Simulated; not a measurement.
Method: DFT PBE, scalar-relativistic, plane waves, PAW. Settings: cutoff 420 eV, Γ-centred meshes spaced at most about 0.3 Å⁻¹, and about 0.25 Å⁻¹ or finer for metals (2π included), Gaussian smearing. No spin polarisation.

All energies are static (0 K, no zero-point motion).

Question: Order these relaxed structures of CsNa₄Mg₃ by energy, lowest first, with the energy over the lowest of them.
A.

Space group P6/mmm (No. 191). a = 5.437 Å, b = 5.437 Å, c = 13.258 Å, α = 90.00°, β = 90.00°, γ = 120.00°
```json
{"atom": "Cs", "site": "1a", "symmetry": "6/mmm", "x": "0.0000", "y": "0.0000", "z": "0.0000"}
{"atom": "Na", "site": "4h", "symmetry": "3m.", "x": "0.3333", "y": "0.6667", "z": "0.2595"}
{"atom": "Mg", "site": "2d", "symmetry": "-6m2", "x": "0.3333", "y": "0.6667", "z": "0.5000"}
{"atom": "Mg", "site": "1b", "symmetry": "6/mmm", "x": "0.0000", "y": "0.0000", "z": "0.5000"}
```

B.

Space group P-3m1 (No. 164). a = 5.691 Å, b = 5.691 Å, c = 13.530 Å, α = 90.00°, β = 90.00°, γ = 120.00°
```csv
atom,site,symmetry,x,y,z
Cs,1a,-3m.,0.0000,0.0000,0.0000
Na,2d,3m.,0.3333,0.6667,0.6840
Na,2d,3m.,0.3333,0.6667,0.4091
Mg,1b,-3m.,0.0000,0.0000,0.5000
Mg,2c,3m.,0.0000,0.0000,0.2848
```

C.

Space group Pmmm (No. 47). a = 3.473 Å, b = 5.568 Å, c = 15.053 Å, α = 90.00°, β = 90.00°, γ = 90.00°
| atom | site | symmetry | x | y | z |
| --- | --- | --- | --- | --- | --- |
| Cs | 1h | mmm | 0.5000 | 0.5000 | 0.5000 |
| Na | 2s | mm2 | 0.5000 | 0.0000 | 0.1062 |
| Na | 2t | mm2 | 0.5000 | 0.5000 | 0.2265 |
| Mg | 1e | mmm | 0.0000 | 0.5000 | 0.0000 |
| Mg | 2q | mm2 | 0.0000 | 0.0000 | 0.3125 |

Answer: C (0 meV/atom), A (33 meV/atom), B (49 meV/atom). Counting all near atoms (those within 1.25 times the shortest distance at each site; a plus sign parts nearer from farther groups; a slash parts the counts of unlike sites): C has Cs 2+10, Na 11, Mg 8+4/14; A has Cs 12+6, Na 4, Mg 6/8; B has Cs 2, Na 7+3/10+3, Mg 1+3/2+6. All come from invented guesses. The lowest form computed isn't among them: it has space group P-1 (No. 2), 39.8 Å³/atom and lies 58 meV/atom below the best shown. Even the lowest of the cells shown lies +0.16 eV/atom against the elements.

The k mesh leaves some 4 meV/atom of noise in the energy of each metallic cell. Cells relaxed within their symmetry can be saddle points. Some types were kept out of the candidates beforehand, so the set may lack a known form.
